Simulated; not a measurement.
All numbers below come from an electronic-structure code, DFT PBE, scalar-relativistic, plane waves, PAW. Several structures of SnBi₂O₅ were relaxed, and the powder pattern of one of them was computed from 10° to 70° in 2θ (λ = 1.5406 Å; lines under 1 % are left out).

Cu Kα1 powder pattern (kinematic, no thermal factors).
```
2θ (°)  relative intensity
 17.40                  43
 18.11                  21
 22.51                  26
 28.59                 100
 30.81                   4
 32.04                  34
 35.23                   8
 36.69                  20
 37.05                   6
 42.21                  26
 45.05                   3
 45.95                  20
 47.48                   2
 48.35                  23
 49.50                  12
 49.78                   1
 51.75                   6
 53.99                   3
 55.02                  33
 58.44                   2
 59.19                   8
 59.22                   7
 60.44                   2
 64.15                  16
 64.17                  12
 67.01                   6
 69.83                   4
```

**Question.** Which structure gives it?
A.

Space group R-3m:H (No. 166). a = 3.825 Å, b = 3.825 Å, c = 26.756 Å, α = 90.00°, β = 90.00°, γ = 120.00°
| atom | site | symmetry | x | y | z |
| --- | --- | --- | --- | --- | --- |
| Sn | 3a | -3m | 0.0000 | 0.0000 | 0.0000 |
| Bi | 6c | 3m | 0.0000 | 0.0000 | 0.7771 |
| O | 6c | 3m | 0.3333 | 0.6667 | 0.9754 |
| O | 6c | 3m | 0.0000 | 0.0000 | 0.9190 |
| O | 3b | -3m | 0.6667 | 0.3333 | 0.8333 |

B.

Space group I4mm (No. 107). a = 5.582 Å, b = 5.582 Å, c = 10.183 Å, α = 90.00°, β = 90.00°, γ = 90.00°
```
atom  site  symmetry       x       y       z
  Sn    2a       4mm  0.0000  0.0000  0.0325
  Bi    4b      2mm. 0.0000  0.5000  0.3406
   O    8c       ..m  0.7379  0.2621  0.4467
   O    2a       4mm  0.0000  0.0000  0.2226
```

C.

Space group Amm2 (No. 38). a = 9.092 Å, b = 5.856 Å, c = 8.892 Å, α = 90.00°, β = 90.00°, γ = 90.00°
```tsv
atom	site	symmetry	x	y	z
Sn	2a	mm2	0.0000	0.5000	0.8473
Bi	4c	.m.	0.2126	0.5000	0.1898
O	8f	1	0.1637	0.7352	0.8334
O	2a	mm2	0.0000	0.5000	0.0797
```

**Answer.** B. Its strongest line, at 2θ = 28.59°, has d = λ/(2 sin θ) = 3.119 Å and is the (1 1 2) reflection of the conventional I4mm cell with a = 5.582 Å, c = 10.183 Å. The others have their strongest lines at 30.1° (A); 26.8° (C).

The cells needn't be stable.
